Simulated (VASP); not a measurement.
## SrTe: single point with HSE06

Crystal: SrTe.

```
Sr Te
1.0
     0.00000    3.61830    3.61830
     3.61830    0.00000    3.61830
     3.61830    3.61830    0.00000
Sr Te
1 1
Direct
  0.00000 0.00000 0.00000
  0.25000 0.25000 0.25000
```

The cell was built by a generator and needn't be a form met in nature.

The cell isn't the ideal one: hydrostatic strain -2.9%.

```json
{
  "Program": "VASP 6.6.1",
  "Task": "single point",
  "Functional": "HSE06",
  "Potentials or basis": "VASP PAW PBE potentials, release 64 (Sr_sv, Te)",
  "Cutoff": "520 eV",
  "k mesh": "4 × 4 × 4",
  "Occupations": "gaussian, width 0.01 eV",
  "Spin": "no spin polarisation"
}
```

- Pressure: 2.3 GPa
- Band gap on the k mesh: 3.73 eV, indirect (least direct gap 3.92 eV)

Levels at points of the mesh, in eV from the valence-band top:
```csv
k point,band 5,band 6,band 7,band 8,band 9,band 10,band 11,band 12
"(0.00, 0.00, 0.00)",-9.62,-0.19,-0.19,-0.19,3.73,6.06,6.06,8.13
"(0.50, 0.00, 0.00)",-9.29,-1.14,-0.07,-0.07,5.40,6.10,6.10,6.17
"(0.50, 0.50, 0.00)",-9.18,-1.28,0.00,0.00,3.92,5.29,7.02,7.02
```

Wall time 4.9 min on 1 thread of Intel(R) Xeon(R) 6975P-C (Granite Rapids), on a shared host, peak memory 0.35 GiB.

Caveat: the PAW data sets were made with another functional, which shifts forces and pressure a little; spin-orbit coupling is left out, which moves the levels of the heavy elements. A k mesh can miss the band edges.
